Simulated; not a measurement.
Here is an unrelaxed guess for Na3Hg.

```yaml
crystal:
  lattice:
    - [-3.37051, 3.37051, 3.37051]
    - [3.37051, -3.37051, 3.37051]
    - [3.37051, 3.37051, -3.37051]
  atoms:
    - { symbol: Na, position: [0.50000, 0.50000, 0.00000] }
    - { symbol: Na, position: [0.50000, 0.00000, 0.50000] }
    - { symbol: Na, position: [0.00000, 0.50000, 0.50000] }
    - { symbol: Hg, position: [0.00000, 0.00000, 0.00000] }
```

Method: DFT PBE, scalar-relativistic, plane waves, PAW. Cutoff 420 eV; k points 4×4×4 on the computed 4-atom cell (Γ-centred); Gaussian smearing, width 0.10 eV; no spin polarisation.

Formation energies are uncorrected and refer to the elements' standard structures at the same level. The references include crystalline Hg.

Question: What does a single point on this coarse mesh give?

Answer: The pressure is -0.9 GPa (near zero), the largest force is 0.00 eV/Å (symmetry fixes the atoms), and the energy is −0.01 eV/atom against the elements. The shortest distance is 3.37 Å.

Question: Is it a good guess?

Answer: A fair one: relaxing gains under 0.1 eV/atom (the start's value is from the coarse mesh, so the gain is rough) in 8 ionic steps and ends at −0.02 eV/atom on the finer mesh. The symmetry stays Im-3m (No. 229). The volume per atom shrinks by 13.9 %, from 38.3 to 33.0 Å³. The shortest distance goes from 3.37 Å (Na–Hg and Na–Na) to 3.21 Å (Na–Hg and Na–Na). Conventional cell: a = 6.412 Å. Na is surrounded by 2 Hg at 3.21 Å and 4 Na at 3.21 Å; Hg has 6 Na at 3.21 Å.

The last run used a 10×10×10 mesh for its 4-atom cell and Gaussian smearing of 0.10 eV. For metals, differences of a few meV/atom aren't resolved. Spin–orbit coupling, which can matter for Hg, is left out. The relaxation can't lower the symmetry of the start, and the grade says only how near the guess is to its own end. Symmetry constrained the relaxation, so the result can be a saddle point.

Wall times with 4 atoms in the input, where recorded: PBE single point, 1.5 s; PBE cell relaxation (2 runs), 16 to 54 s each. They ran on one thread of Arm Neoverse V2. Launch command: `dft run input.yaml --threads 1 --pin off --max-ram 2048MiB --backend cpu --events-out ev --progress --plain --runs-dir out`. Each time covers all that its run computed. The hosts were shared, so the times are rough. The program was a development build.
